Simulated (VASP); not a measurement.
Input of a VASP 6.6.1 run:

INCAR

```
SYSTEM = S
ALGO = Normal
EDIFF = 1E-7
ENCUT = 520
GGA = PE
ISIF = 2
ISMEAR = -1
LASPH = .TRUE.
LCHARG = .FALSE.
LREAL = .FALSE.
LWAVE = .FALSE.
NBANDS = 9
NELM = 60
PREC = Accurate
SIGMA = 0.03
```

File KPOINTS:

```
k-points
0
G
  16 16 16
  0 0 0
```

The input POSCAR:

```
S
1.0
    0.0000000000      1.9772017607      1.9772017607
    1.9772017607      0.0000000000      1.9772017607
    1.9772017607      1.9772017607      0.0000000000
S
1
Direct
    0.0000000000      0.0000000000      0.0000000000
```

Potentials or basis: VASP PAW PBE potentials, release 64 (S).

Command:

```bash
$ cat potpaw_PBE.64/S/POTCAR > POTCAR
$ mpirun -np 1 vasp_std > vasp.out
```

Question: What does it give for the band gap on the k mesh?

Answer: None (metal or under the smearing width).

Question: Estimate the pressure.

Answer: 2.0 GPa.

Timing: the PBE single point behind this took 10 s of wall time on one MPI rank of AMD EPYC 9R45 (Zen 5). The host was shared with other jobs.
